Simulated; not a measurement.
Not every guess gives a structure. This one for LuF₃ was tried:

The guess for LuF₃ was made by a generator: random cell by space group and Wyckoff sites (P6/mmm, No. 191). The dimensions are guesses.

```
Lu F
1.0
     3.23634    0.00000    0.00000
    -1.61817    2.80275    0.00000
     0.00000    0.00000    7.17564
Lu F
1 3
Direct
  0.00000 0.00000 0.00000
  0.00000 0.00000 0.72533
  0.00000 0.00000 0.27467
  0.00000 0.00000 0.50000
```

Theory: DFT PBE, scalar-relativistic, plane waves, PAW.

Input of the final relaxation:

```yaml
crystal:
  lattice:
    - [4.4908267901, 0.0, 0.0]
    - [-2.245413395, 3.8891700842, 0.0]
    - [0.0, 0.0, 9.3182507568]
  atoms:
    - { symbol: Lu, position: [0.0, 0.0, 0.0] }
    - { symbol: F, position: [0.0, 0.0, 0.7900607012] }
    - { symbol: F, position: [0.0, 0.0, 0.2099392988] }
    - { symbol: F, position: [0.0, 0.0, 0.5] }
basis:
  ecutwfc: 420
kpoints:
  mp_grid: { grid: [12, 12, 6] }
hamiltonian:
  xc: pbe
scf:
  occupations: { method: gaussian, width: 0.1 }
output:
  forces: true
  stress: true
  eigenvalues: true
  write_density: true
  write_potential: true
  elf: true
  volumetric_format: npy
relax:
  adjacent_minimum: "off"
  f_tol: 0.01
  max_steps: 80
  cell: { stress_tol: 0.05 }
```

```bash
dft run input.yaml --threads 1 --pin off --max-ram 2048MiB --backend cpu --events-out ev --progress --plain --runs-dir out
```

Last lines of the log:

```
SCF iter   1: F=—  HF=-17155.224085 eV  |F-HF|=—  |Δ(HF+E_count)|=         —  Δρ=2.73e-2  dr2=4.80e0  ethr=3.10e-3  ⟨swp⟩=9.1  Hψ=9723  notcnv=0
SCF iter   2: F=—  HF=-17156.159131 eV  |F-HF|=—  |Δ(HF+E_count)|=   9.35e-1  Δρ=7.51e-2  dr2=2.71e1  ethr=3.10e-3  ⟨swp⟩=3.5  Hψ=4541  notcnv=0  defer=44  recentre
SCF iter   3: F=—  HF=-17155.052830 eV  |F-HF|=—  |Δ(HF+E_count)|=    1.11e0  Δρ=1.68e-2  dr2=7.60e-1  ethr=3.10e-3  ⟨swp⟩=3.1  Hψ=4484  notcnv=0
SCF iter   4: F=—  HF=-17155.005135 eV  |F-HF|=—  |Δ(HF+E_count)|=   4.77e-2  Δρ=5.37e-3  dr2=3.45e-2  ethr=1.65e-3  ⟨swp⟩=2.0  Hψ=2835  notcnv=0  defer=12
SCF iter   5: F=—  HF=-17155.008526 eV  |F-HF|=—  |Δ(HF+E_count)|=   3.39e-3  Δρ=3.55e-3  dr2=1.62e-2  ethr=7.50e-5  ⟨swp⟩=3.1  Hψ=3482  notcnv=0  defer=12
SCF iter   6: F=—  HF=-17155.009202 eV  |F-HF|=—  |Δ(HF+E_count)|=   6.76e-4  Δρ=3.92e-3  dr2=3.28e-2  ethr=3.52e-5  ⟨swp⟩=2.0  Hψ=3144  notcnv=0  defer=4
SCF iter   7: F=—  HF=-17155.008298 eV  |F-HF|=—  |Δ(HF+E_count)|=   9.04e-4  Δρ=2.34e-3  dr2=3.67e-3  ethr=3.52e-5  ⟨swp⟩=1.1  Hψ=2364  notcnv=0
SCF iter   8: F=—  HF=-17155.008058 eV  |F-HF|=—  |Δ(HF+E_count)|=   2.40e-4  Δρ=7.78e-4  dr2=1.10e-3  ethr=7.97e-6  ⟨swp⟩=1.1  Hψ=2197  notcnv=0
SCF iter   9: F=—  HF=-17155.008021 eV  |F-HF|=—  |Δ(HF+E_count)|=   3.66e-5  Δρ=4.51e-4  dr2=1.51e-4  ethr=2.40e-6  ⟨swp⟩=1.1  Hψ=2181  notcnv=0
SCF iter  10: F=—  HF=-17155.008017 eV  |F-HF|=—  |Δ(HF+E_count)|=   3.72e-6  Δρ=1.23e-4  dr2=5.72e-5  ethr=3.28e-7  ⟨swp⟩=1.7  Hψ=2631  notcnv=0
SCF iter  11: F=—  HF=-17155.007813 eV  |F-HF|=—  |Δ(HF+E_count)|=   2.05e-4  Δρ=5.43e-5  dr2=6.05e-6  ethr=1.24e-7  ⟨swp⟩=2.0  Hψ=3786  notcnv=0
SCF iter  12: F=—  HF=-17155.007813 eV  |F-HF|=—  |Δ(HF+E_count)|=   1.35e-7  Δρ=3.18e-5  dr2=1.05e-6  ethr=1.32e-8  ⟨swp⟩=1.6  Hψ=2379  notcnv=0
```

Problem. How did the run end?

Solution. The run was cut off at its time limit. It had made 33 ionic steps, with the energy down by 0.034 eV/atom and the largest force component at 0.007 eV/Å. The volume went from 40.7 to 72.3 Å³/atom. No property of the compound can be read from it.

The run took 22 min on 1 thread of Arm Neoverse V1, on a shared host, peak memory 0.75 GiB.
